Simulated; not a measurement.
The elements of this relaxed trial crystal are hidden behind letters.

```
lattice vectors (Å)
   5.1538    0.0000    0.0000
  -2.5769    4.4633    0.0000
   0.0000    0.0000    4.3324
fractional positions
X 0.3333 0.6667 0.5000
X 0.6667 0.3333 0.5000
Z 0.5000 0.0000 0.0000
Z 0.0000 0.5000 0.0000
Z 0.5000 0.5000 0.0000
```

Level of theory: DFT PBE, scalar-relativistic, plane waves, PAW. Plane waves to 420 eV, a 12×12×10 mesh through Γ for the 5-atom cell and 0.10 eV Gaussian smearing; no spin polarisation.

| Quantity | Value |
| --- | --- |
| Space group | P6/mmm (No. 191) |
| Conventional cell | a = 5.154 Å, c = 4.332 Å |
| Volume per atom | 19.93 Å³ |
| Density | 7.43 g/cm³ |
| Formation energy | +0.07 eV/atom |
| Gap on the 12×12×10 mesh of the 5-atom cell | 0 eV (a metal) |

Energies are uncorrected and count from the elements' standard states at the same level.

Q: X is a d-block element of period 6 and Z is a p-block element of period 3. Which elements are they?

A: X = Ta, Z = Si, so the formula is Ta2Si3. Density times volume gives a mean mass of 7.43 × 19.93/1.6605 = 89.2 u per atom, and this set has 89.2 u. Ta has 6 Si at 2.63 Å and 3 Ta at 2.98 Å; around Si lie 4 Si at 2.58 Å and 4 Ta at 2.63 Å. Other sets within the hints have nearly the same mass, so mass alone doesn't settle it; this one was computed.

Spin–orbit coupling, which can matter for Ta, is left out. A structure relaxed within its symmetry needn't be a true minimum. Another cell of Ta2Si3 relaxed alike, in C2/m, lies 0.31 eV/atom lower, so this cell isn't the stable form at this level.

Wall-clock times with 5 atoms in the input, where recorded: PBE single point, 2.8 s; PBE cell relaxation (3 runs), 24 s to 2.3 min each. They ran on one thread of Arm Neoverse V2. Launch command: `dft run input.yaml --threads 1 --pin off --max-ram 2560MiB --backend cpu --events-out ev --progress --plain --runs-dir out`. This isn't a like-for-like benchmark. The hosts were shared, and the program was a development build.
